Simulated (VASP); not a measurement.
# GaAs: relaxation of the cell

GaAs, F-43m (no. 216), 2 atoms in the cell. OptB88-vdW; PAW potentials As, Ga_d (PBE set).

What the run is for: cell; Relaxation passes: 3.

## Input

INCAR.step1:
```
GGA      = BO             # functional
LUSE_VDW = T            
AGGAC    = 0.0          
PARAM1   = 0.1833333333 
PARAM2   = 0.22         
ISMEAR   = 0              # smearing method
SIGMA    = 0.03           # smearing width, eV
LWAVE    = F              # write WAVECAR
LCHARG   = F              # write CHGCAR
NSW      = 80             # ionic steps
PREC     = Accurate       # precision mode
LASPH    = T              # aspherical terms in the spheres
LREAL    = F              # projectors in reciprocal space
ALGO     = Normal         # electronic algorithm
EDIFF    = 1E-7           # SCF threshold, eV
NELM     = 120            # most SCF steps
GGA_COMPAT= F            
IBRION   = 2              # ionic algorithm
ISIF     = 3              # what is computed and relaxed
EDIFFG   = -0.002         # ionic threshold
NELMIN   = 4            
ENCUT    = 750            # plane-wave cutoff, eV
EFERMI   = MIDGAP       
POTIM    = 0.5            # step
```

INCAR.step4, as INCAR.step1 but for:
```
- NSW = 80
- IBRION = 2
- ISIF = 3
- EDIFFG = -0.002
- NELMIN = 4
- POTIM = 0.5
+ ISIF = 2
```

KPOINTS:
```
Automatic mesh
0
Gamma
  9 9 9
  0 0 0
```

POSCAR.step1:
```
GaAs
1.0
    0.0000000000      2.8268500000      2.8268500000
    2.8268500000      0.0000000000      2.8268500000
    2.8268500000      2.8268500000      0.0000000000
As Ga
1 1
Direct
    0.7500000000      0.7500000000      0.7500000000
    0.0000000000      0.0000000000      0.0000000000
```

Commands (each step's output is kept before the next begins):
```
cat potpaw_PBE.64/As/POTCAR potpaw_PBE.64/Ga_d/POTCAR > POTCAR
cp INCAR.step1 INCAR
cp POSCAR.step1 POSCAR
mpirun -np 1 vasp_std > vasp.out
cp CONTCAR POSCAR
mpirun -np 1 vasp_std > vasp.out
cp CONTCAR POSCAR
mpirun -np 1 vasp_std > vasp.out
cp CONTCAR POSCAR
cp INCAR.step4 INCAR
mpirun -np 1 vasp_std > vasp.out
```

## Result

- Volume (A^3): 47.345
- Pressure left (GPa): 0.00
- Ionic steps: 6
- SCF steps in all: 78

Ionic steps, the passes one after another, each with its plane waves set up anew:

| Step | Energy (eV) | Volume (A^3/atom) | Pressure (GPa) | SCF steps |
|---|---|---|---|---|
| 1 | -3.17829 | 22.5896 | 3.17 | 14 |
| 2 | -3.19595 | 24.0813 | -0.98 | 9 |
| 3 | -3.19848 | 23.6657 | 0.00 | 8 |
| 4 | -3.19855 | 23.6657 | 0.01 | 14 |
| 5 | -3.19855 | 23.6726 | -0.01 | 5 |
| 6 | -3.19855 | 23.6726 | -0.00 | 14 |

The volume after each pass is 23.6657, 23.6726, 23.6726 A^3/atom.

VASP 6.6.1 took 609 s on 1 core (Intel Xeon Platinum 8488C (Sapphire Rapids)), a shared host.
